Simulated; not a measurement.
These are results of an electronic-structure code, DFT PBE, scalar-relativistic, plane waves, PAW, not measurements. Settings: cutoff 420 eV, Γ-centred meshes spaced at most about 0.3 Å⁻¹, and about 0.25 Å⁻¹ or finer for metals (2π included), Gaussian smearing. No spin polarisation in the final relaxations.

These are static total energies at zero pressure. All come from trial cells, and lower structures may exist.

Question: Which of these relaxed structures of HfBrF3 is the lowest in energy?
1.

```xyz
5
Lattice="2.8772 -3.0978 0.0000 2.8772 3.0978 0.0000 0.0000 0.0000 4.2162" Properties=species:S:1:pos:R:3 pbc="T T T"
Hf    0.0000    0.0000    0.0000
Br    2.8772    0.0000    2.1081
F     0.0000    0.0000    2.1081
F     1.4386    1.5489    0.0000
F     1.4386   -1.5489    0.0000
```

2.

```xyz
5
Lattice="3.0969 1.7880 2.2188 -3.0969 1.7880 2.2188 0.0000 -3.5759 2.2188" Properties=species:S:1:pos:R:3 pbc="T T T"
Hf    0.0000    0.0000    1.1309
Br    0.0000    0.0000    5.2155
F    -1.3603    0.7854    2.7476
F     0.0000   -1.5707    2.7476
F     1.3603    0.7854    2.7476
```

3.

```xyz
5
Lattice="3.6784 0.0000 0.0000 -1.8392 3.1856 0.0000 0.0000 0.0000 6.4153" Properties=species:S:1:pos:R:3 pbc="T T T"
Hf    0.0000    2.1237    3.2076
Br    1.8392    1.0619    0.0000
F     0.0000    0.0000    4.3041
F     0.0000    0.0000    2.1112
F     1.8392    1.0619    3.2076
```

Answer: 2. It has space group R3m (No. 160); the next, 1, with space group Cmmm (No. 65), lies 178 meV/atom higher. Counting Br or F atoms around Hf (for each partner element, those within 1.25 times its shortest distance or 1.15 times the sum of covalent radii, where it is the nearest in units of that sum or under 1.3; a plus sign parts groups by distance over the sum of covalent radii), the lowest has Hf 7 and the next has Hf 6+8.

No dispersion correction is applied, so the spacing and binding between layers, chains or molecules are poorly described (P-6m2), and this can change margins and order among such cells. Spin–orbit coupling, which can matter for Hf, is left out. With atoms moved at random, R3m came back. Other cells relaxed within their symmetry can be saddle points. Some candidate types were left out of the draw beforehand, so a known form may be missing.

Run times: 3 of the runs behind this (PBE cell relaxation; inputs of 5 atoms) took 21 to 99 s of wall time each, on one thread of Intel Xeon Platinum 8488C (Sapphire Rapids). Launch command: `dft run input.yaml --threads 1 --pin off --max-ram 2560MiB --backend cpu --events-out ev --progress --plain --runs-dir out`. The hosts were shared, so the times are rough. The program was a development build.
